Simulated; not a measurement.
## Energy ranking of BiTe₃O₂ structures

Theory: DFT PBE, scalar-relativistic, plane waves, PAW. Settings: cutoff 420 eV, Γ-centred meshes spaced at most about 0.3 Å⁻¹, and about 0.25 Å⁻¹ or finer for metals (2π included), Gaussian smearing. No spin polarisation.

Formation energies are uncorrected and refer to the elements' standard structures at the same level (O₂ as a molecule).

All energies are static (0 K, no zero-point motion). Only the structures computed here compete, so a lower one can exist. For metals, differences of a few meV/atom aren't resolved. Weakly bound directions are ill-defined at this level, which has no dispersion term (P-3m1, P-6m2, P4/mmm), and this can change margins and order among such cells. These runs have no spin–orbit coupling, which can matter for Bi and Te. In P6/mmm at 25.2 Å³/atom, P-4m2, P-3m1, Cmmm, P-6m2 and others an odd number of electrons in the primitive cell allows no gap without spin; a larger cell or a magnetic state could open one. The reference form of Te is held partly by dispersion forces, which this level lacks.

Invented guesses were relaxed alike, and ends that match in structure were merged. ΔE counts from the first row. Coordination counts O atoms around Bi and Te (those within 1.25 times the shortest such distance or 1.15 times the sum of covalent radii, 1.27 where that leaves under three; a plus sign parts nearer from farther groups; the shortest distance is added where it exceeds 1.18 times the sum of covalent radii; a slash parts the counts of unlike sites). The ends were matched against large subsets of the Crystallography Open Database and the Materials Project, so a missing match doesn't prove that a structure is unreported.

| # | reached from | type and space group | atoms | Å³/atom | coordination | ΔE (meV/atom) | gap on mesh (eV) | in databases |
| --- | --- | --- | --- | --- | --- | --- | --- | --- |
| 1 | CsAu3S2 type (P-3m1), changed on relaxing | P6/mmm (No. 191) | 6 | 25.2 | Bi 12 from 4.6 Å, Te 2 | 0 | 0.00 | no match |
| 2 | Ti2CuSb3 type (P-4m2) | P-4m2 (No. 115) | 6 | 25.6 | Bi 4 from 3.0 Å, Te 1/4 from 3.0 Å | 27 | 0.00 | no match |
| 3 | Sn2PbSe3 type (P-3m1) | P-3m1 (No. 164) | 6 | 25.5 | Bi 6+6 from 5.9 Å, Te 3 from 3.9 Å/6 | 30 | 0.00 | no match |
| 4 | LaAl2Ag3 type (Cmmm) | Cmmm (No. 65) | 6 | 23.6 | Bi 8 from 4.0 Å, Te 4/4 from 3.6 Å | 153 | 0.00 | no match |
| 5 | random cell | P-6m2 (No. 187) | 6 | 39.6 | Bi 6 from 3.5 Å, Te 1/6 from 3.5 Å | 347 | 0.00 | no match |
| 6 | YbB2Rh3 type (P6/mmm) | P6/mmm (No. 191) | 6 | 22.2 | Bi 6+12 from 4.1 Å, Te 4 from 2.6 Å | 399 | 0.00 | no match |
| 7 | random cell | P4/mmm (No. 123) | 6 | 29.8 | Bi 8+16 from 5.6 Å, Te 4/4 from 3.2 Å | 403 | 0.00 | no match |

The lowest: Space group P6/mmm (No. 191), hexagonal, a = 7.474 Å, c = 3.131 Å. Around Bi lie 2 Bi at 3.13 Å; Te is surrounded by 2 O at 2.16 Å; O is surrounded by 3 Te at 2.16 Å. Its energy over the elements is −0.17 eV/atom. A negative formation energy is needed for stability but isn't enough: competing phases decide. An observed structure of this formula, if there is one, may be missing.

```xyz
6
Lattice="7.4737 0.0000 0.0000 -3.7369 6.4724 0.0000 0.0000 0.0000 3.1308" Properties=species:S:1:pos:R:3 pbc="T T T"
Bi    0.0000    0.0000    1.5654
Te   -1.8684    3.2362    0.0000
Te    3.7369    0.0000    0.0000
Te    1.8684    3.2362    0.0000
O     0.0000    4.3150    0.0000
O     3.7369    2.1575    0.0000
```

The second: Space group P-4m2 (No. 115), tetragonal, a = 4.428 Å, c = 7.840 Å. Around Bi lie 4 O at 2.97 Å and 4 Te at 3.13 Å; around Te on a site of symmetry 2mm lies 1 O at 1.92 Å; around Te on a site of symmetry -4m2 lie 4 O at 2.97 Å and 4 Bi at 3.13 Å; O is surrounded by 1 Te at 1.92 Å, 2 Bi at 2.97 Å and 2 Te at 2.97 Å. Counting O atoms around Bi and Te, the first has Bi 12 from 4.6 Å, Te 2 and the second has Bi 4 from 3.0 Å, Te 1/4 from 3.0 Å. Cells relaxed within their symmetry can be saddle points.

```cif
data_structure
_symmetry_space_group_name_H-M 'P-4m2'
_symmetry_Int_Tables_number 115
_cell_length_a 4.4277
_cell_length_b 4.4277
_cell_length_c 7.8404
_cell_angle_alpha 90.000
_cell_angle_beta 90.000
_cell_angle_gamma 90.000
_cell_volume 153.71
loop_
_atom_site_label
_atom_site_type_symbol
_atom_site_symmetry_multiplicity
_atom_site_Wyckoff_symbol
_atom_site_fract_x
_atom_site_fract_y
_atom_site_fract_z
_atom_site_occupancy
Bi1 Bi 1 a 0.00000 0.00000 0.00000 1
Te1 Te 2 g 0.00000 0.50000 0.50246 1
Te2 Te 1 b 0.50000 0.50000 0.00000 1
O1 O 2 g 0.00000 0.50000 0.74707 1
```

Some types were kept out of the candidates beforehand, so the set may lack a known form.
